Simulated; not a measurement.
Method: DFT PBE, scalar-relativistic, plane waves, PAW. All cells share a 420 eV cutoff and Γ-centred k meshes spaced at most about 0.3 Å⁻¹ (about 0.25 or finer for metals, 2π included). No spin polarisation.

All energies are static (0 K, no zero-point motion).

Question: Which of these relaxed structures of SnBi5O2 is the lowest in energy?
A.

```
CELL_PARAMETERS angstrom
6.40044 0.00000 0.00000
-3.20022 5.54295 0.00000
0.00000 0.00000 7.02327
ATOMIC_POSITIONS crystal
Sn 0.00000 0.00000 0.70388
Bi 0.33333 0.66667 0.47807
Bi 0.66667 0.33333 0.47807
Bi 0.50000 0.00000 0.91701
Bi 0.00000 0.50000 0.91701
Bi 0.50000 0.50000 0.91701
O 0.33333 0.66667 0.16142
O 0.66667 0.33333 0.16142
```

B.

```
CELL_PARAMETERS angstrom
5.51690 0.00000 0.00000
-2.75845 4.77778 0.00000
0.00000 0.00000 7.92377
ATOMIC_POSITIONS crystal
Sn 0.00000 0.00000 0.50000
Bi 0.33333 0.66667 0.72209
Bi 0.66667 0.33333 0.72209
Bi 0.66667 0.33333 0.27791
Bi 0.33333 0.66667 0.27791
Bi 0.00000 0.00000 0.00000
O 0.33333 0.66667 0.00000
O 0.66667 0.33333 0.00000
```

C.

```
CELL_PARAMETERS angstrom
3.40368 0.00000 0.00000
-1.70184 2.94767 0.00000
0.00000 0.00000 20.43419
ATOMIC_POSITIONS crystal
Sn 0.00000 0.00000 0.00000
Bi 0.66667 0.33333 0.20803
Bi 0.33333 0.66667 0.79197
Bi 0.33333 0.66667 0.34848
Bi 0.00000 0.00000 0.50000
Bi 0.66667 0.33333 0.65152
O 0.33333 0.66667 0.04718
O 0.66667 0.33333 0.95282
```

Answer: C. The next of these, A, lies 294 meV/atom higher. Forms: C P-3m1; A P6mm; B P6/mmm. Counting Bi or Sn atoms around O (for each partner element, those within 1.25 times its shortest distance or 1.15 times the sum of covalent radii, where it is the nearest in units of that sum or under 1.3; a plus sign parts groups by distance over the sum of covalent radii): C has O 3; A has O 1+3; B has O 2. All come from invented guesses. The lowest form computed isn't among them: it has space group C2/m (No. 12), 26.6 Å³/atom and lies 94 meV/atom below the best shown.

These runs have no spin–orbit coupling, which can matter for Bi. In P-3m1, P6mm, P6/mmm an odd number of electrons in the primitive cell allows no gap without spin; a larger cell or a magnetic state could open one. Cells relaxed within their symmetry can be saddle points. Some candidate types were left out of the draw beforehand, so a known form may be missing.
